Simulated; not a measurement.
Cu Kα1 powder pattern (kinematic, no thermal factors).
```
2θ (°)  relative intensity
 17.16                  41
 25.32                  21
 30.75                  32
 34.07                  10
 34.73                  10
 38.38                  18
 42.92                 100
 43.47                  95
 46.55                  15
 49.44                  65
 52.00                  28
 53.19                   5
 55.17                   5
 56.35                  11
 59.79                   3
 63.63                   4
 64.05                   4
 64.69                   2
 66.45                   8
 70.64                   9
 71.72                  10
 73.30                   9
 74.39                   2
 74.58                  37
 77.44                   2
 77.59                   3
 78.97                   2
 80.04                   5
 82.22                   2
 82.22                   1
 83.35                   2
 84.79                   2
 87.52                   2
 87.74                  24
 88.87                  23
```

The pattern is computed from a structure relaxed with DFT PBE, scalar-relativistic, plane waves, PAW. Collinear spin, ending at 2.4 μB a primitive cell. Its elements are Co, W.

**Question.** Give the structure.

**Answer.** Co₃W.
Space group Pmmm (No. 47). a = 2.630 Å, b = 3.515 Å, c = 5.162 Å, α = 90.00°, β = 90.00°, γ = 90.00°
| atom | site | symmetry | x | y | z |
| --- | --- | --- | --- | --- | --- |
| Co | 1c | mmm | 0.0000 | 0.0000 | 0.5000 |
| Co | 2t | mm2 | 0.5000 | 0.5000 | 0.7352 |
| W | 1a | mmm | 0.0000 | 0.0000 | 0.0000 |

A pattern alone doesn't exclude other cells with like lines; this is the one computed.

It was reached by relaxing an invented guess, and it needn't be the stable form of this composition.

Of two of the runs behind this (inputs of 4 atoms), the shorter took 46 s of wall time and the longer 2.1 min, on 4 threads of Intel Xeon 6975P-C (Granite Rapids). Among them: PBE cell relaxation, 2.1 min. Launch command: `dft run input.yaml --threads 4 --pin off --max-ram 8192MiB --backend cpu --events-out ev --progress --plain --runs-dir out`. The hosts were shared, so the times are rough. The program was a development build.
